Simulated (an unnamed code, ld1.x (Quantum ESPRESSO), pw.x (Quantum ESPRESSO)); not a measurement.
From atom to crystal: PAW potential for copper

- Element: Cu
- Generator: ld1.x (Quantum ESPRESSO) 7.5
- Type: PAW
- Functional: PBEsol
- Relativity: scalar-relativistic
- Frozen core: [Ne]
- Valence charge: 19
- Reference configuration: 3s2 3p6 3d10 4s1 4p0
- Partial waves: 3s (bound): rcut 1.10, rcutus 1.40 bohr; 4s (bound): rcut 1.10, rcutus 1.40 bohr; 3p (bound): rcut 1.30, rcutus 1.55 bohr; 4p (bound, empty): rcut 1.30, rcutus 1.55 bohr; 3d (bound): rcut 1.60, rcutus 1.85 bohr; 3d channel at 5 Ry: rcut 1.60, rcutus 1.85 bohr
- Local potential: all-electron potential smoothed inside 1.85 bohr (lloc = -1)
- Core correction: none
- Augmentation charge: PSQ, inside the norm-conserving radii

Atomic tests: cutoffs needed: 50 Ry and 80 Ry (the cutoffs (Ry, on a coarse ladder) from which the occupation-weighted sum of valence levels, in a spherical-Bessel basis at the reference potential, stays within 10 and 1 mRy of its value at 400 Ry); ghost test: no extra level below or beside the all-electron valence levels (s, p, d, f tested) (spherical-Bessel basis up to 400 Ry, 20 bohr box); configuration tests: test run stopped at test 5 of 7 (negative rho), 4 before it not solved.

Crystal test: diamond Cu in pw.x 7.5, no spin, 9³ k-points, Fermi–Dirac smearing 0.01 Ry, cutoffs 100/800 Ry. The reference is all-electron LAPW (unnamed code) with the same functional, mesh and smearing; V0 and B0 come from Birch–Murnaghan fits to the pressures at five volumes. Errors are pseudo minus all-electron; Δ is the rms difference of the E(V) curves that follow from these fits, minima aligned, over ±6 % about the mean V0. Mesh and smearing are coarse, so the numbers serve the comparison and aren't converged zero-temperature values; the lattice is a test structure that the element need not adopt.

```tsv
V (Å³/atom)	P all-electron (GPa)	P pseudo (GPa)
16.973	4.16	9.09
17.419	2.02	6.54
17.866	0.17	4.14
18.313	-1.42	2.26
18.759	-2.79	0.55
```

All-electron: a0 = 5.233 Å (V0 = 17.91 Å³/atom), B0 = 67.6 GPa.

Pseudopotential: mean pressure error (GPa): +4.09. The pressure does not cross zero within the volumes sampled, so no fit is given. This is a poor potential for the solid. Atomic configuration tests: test run stopped at test 5 of 7 (negative rho), 4 before it not solved.

Problem. At the middle volume, how do free energy and pressure move when the wave cutoff is lowered (ecutrho held at 800 Ry)?

Solution.

| cutoff (Ry) | shift of F (meV/atom) | shift of P (GPa) |
| --- | --- | --- |
| 45 | +516.4 | -14.72 |
| 60 | +40.6 | -0.36 |
| 80 | +14.7 | -0.57 |

The run at the middle volume (35 k-points, 14 iterations) took about 1.8 min on one core of a shared host (Neoverse-V2, 32 threads, 247 GiB, load 13).
